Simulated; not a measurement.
Theory: DFT PBE, scalar-relativistic, plane waves, PAW. All cells share a 420 eV cutoff and Γ-centred k meshes spaced at most about 0.3 Å⁻¹ (about 0.25 or finer for metals, 2π included). No spin polarisation.

Energies over the elements count from the elements' standard structures at the same level, with no fitted energy shifts. The references include grey tin.

All energies are static (0 K, no zero-point motion). The comparison covers the computed candidates alone. Weakly bound directions are ill-defined at this level, which has no dispersion term. The reference form of Se is held partly by dispersion forces, which this level lacks.

A search for Ga2SnSe2 gave 6 distinct relaxed structures. Coordination counts Se atoms around Ga and Sn (those within 1.25 times the shortest such distance or 1.15 times the sum of covalent radii, 1.27 where that leaves under three; the shortest distance is added where it exceeds 1.18 times the sum of covalent radii). Cells relaxed within their symmetry can be saddle points.

Question: What is the best candidate for Ga2SnSe2?

Answer: The one with space group P-3m1 (No. 164), reached from: Y2SeO2 type (P-3m1). It has a = 3.737 Å, c = 10.782 Å, 26.1 Å³/atom, no gap on the mesh. Ga is surrounded by 3 Se at 2.50 Å and 3 Sn at 3.11 Å; around Sn lie 6 Ga at 3.11 Å; Se has 3 Ga at 2.50 Å. Its energy over the elements is −0.28 eV/atom. Whether it is stable depends on the other phases of the system, which aren't compared here. An observed structure of this formula, if there is one, may be missing.

```yaml
crystal:
  lattice:
    - [3.73726, 0.00000, 0.00000]
    - [-1.86863, 3.23657, 0.00000]
    - [0.00000, 0.00000, 10.78195]
  atoms:
    - { symbol: Ga, position: [0.33333, 0.66667, 0.20815] }
    - { symbol: Ga, position: [0.66667, 0.33333, 0.79185] }
    - { symbol: Sn, position: [0.00000, 0.00000, 0.00000] }
    - { symbol: Se, position: [0.33333, 0.66667, 0.67434] }
    - { symbol: Se, position: [0.66667, 0.33333, 0.32566] }
```

Question: How much higher is the P-3m1 structure with 27.1 Å³/atom and coordination Ga 3, Sn 2 from 3.5 Å (reached from: random cell)?

Answer: 21 meV/atom. It has no gap on its mesh.

Question: How much higher is the I4/mmm structure with 23.7 Å³/atom and coordination Ga 4 from 3.0 Å, Sn 8 from 3.2 Å (reached from: CeP2Ru2 type (I4/mmm))?

Answer: 189 meV/atom. It has no gap on its mesh.
